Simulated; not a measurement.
**TlSn from its elements: all-electron against pseudopotential results**

```
CELL_PARAMETERS angstrom
3.32509 0.00000 0.00000
0.00000 3.32509 0.00000
0.00000 0.00000 5.37168
ATOMIC_POSITIONS crystal
Tl 0.00000 0.00000 0.00000
Sn 0.50000 0.50000 0.50000
```

The cell comes from a relaxation on PAW files under the same functional, begun from a database entry that needn't be the ground state.

All numbers are PBE results (scalar-relativistic) from the program, with a Γ-centred 11×11×10 k mesh, Fermi–Dirac smearing of 0.05 eV, no spin polarisation. Methods: LAPW: all electrons, basis error target 0.5 meV/atom; PAW: frozen-core files, cutoff 420 eV.

The elements are taken as Sn alpha-Sn, Tl hcp, each relaxed on PAW files under the same functional and computed by the same method as the compound; zero-point and thermal terms are left out.

Spin–orbit coupling is left out, which matters for the heavy atoms.

Question: What is the formation energy by LAPW, and how far do the other methods lie from it?

Answer: 0.047 eV/atom; PAW +0.1 meV/atom. The compound is unstable against these elements; other compounds of the system weren't compared.

Question: Give the LAPW value for one formula unit in kJ/mol.

Answer: 0.047 eV/atom × 2 atoms × 96.485 kJ/(mol·eV) = 9.1 kJ/mol, at zero temperature and without zero-point motion.

Question: How does the cell move when LAPW relaxes it further?

Answer: It takes no step: the LAPW pressure of 0.00 GPa and the forces already lie within the run's tolerances.

Timing: 3 timed runs behind this (inputs of 2 atoms) took 7.9 to 52 s of wall time each, on one thread of AMD EPYC 7R43 (Zen 3). Launch command: `dft run input.yaml --threads 1 --pin off --max-ram 2048MiB --backend cpu --events-out ev --progress --plain --runs-dir out`. The hosts were shared with other jobs. The program was a development build.
